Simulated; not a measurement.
All numbers below come from an electronic-structure code, DFT PBE, scalar-relativistic, plane waves, PAW. All cells share a 420 eV cutoff and Γ-centred k meshes spaced at most about 0.3 Å⁻¹ (about 0.25 or finer for metals, 2π included). No spin polarisation.

These are static total energies at zero pressure.

Question: Which of these relaxed structures of Al₄BSbP₂ is the lowest in energy?
1.

Space group P-42m (No. 111). a = 5.327 Å, b = 5.327 Å, c = 5.908 Å, α = 90.00°, β = 90.00°, γ = 90.00°
```tsv
atom	site	symmetry	x	y	z
Al	4n	..m	0.2109	0.7891	0.7426
B	1a	-42m	0.0000	0.0000	0.0000
Sb	1d	-42m	0.5000	0.5000	0.0000
P	2f	222.	0.0000	0.5000	0.5000
```

2.

Space group I-4 (No. 82). a = 5.583 Å, b = 5.583 Å, c = 10.799 Å, α = 90.00°, β = 90.00°, γ = 90.00°
| atom | site | symmetry | x | y | z |
| --- | --- | --- | --- | --- | --- |
| Al | 8g | 1 | 0.7481 | 0.7058 | 0.3524 |
| B | 2c | -4.. | 0.0000 | 0.5000 | 0.2500 |
| Sb | 2b | -4.. | 0.5000 | 0.5000 | 0.0000 |
| P | 2d | -4.. | 0.5000 | 0.0000 | 0.2500 |
| P | 2a | -4.. | 0.0000 | 0.0000 | 0.0000 |

Answer: 1. The other, cell 2, lies 18 meV/atom higher. Counting B, P or Sb atoms around Al (for each partner element, those within 1.25 times its shortest distance or 1.15 times the sum of covalent radii, where it is the nearest in units of that sum or under 1.3): cell 1 has Al 4; cell 2 has Al 4. Both come from invented guesses. The lowest form computed isn't among them: it has space group I-42m (No. 121), 20.9 Å³/atom and lies 40 meV/atom below the best shown.

The k mesh leaves some 4 meV/atom of noise in the energy of each metallic cell. These runs have no spin–orbit coupling, which can matter for Sb. Cells relaxed within their symmetry can be saddle points. Some structure types and database cells were kept out of the candidates from the start, so a known form may be missing.
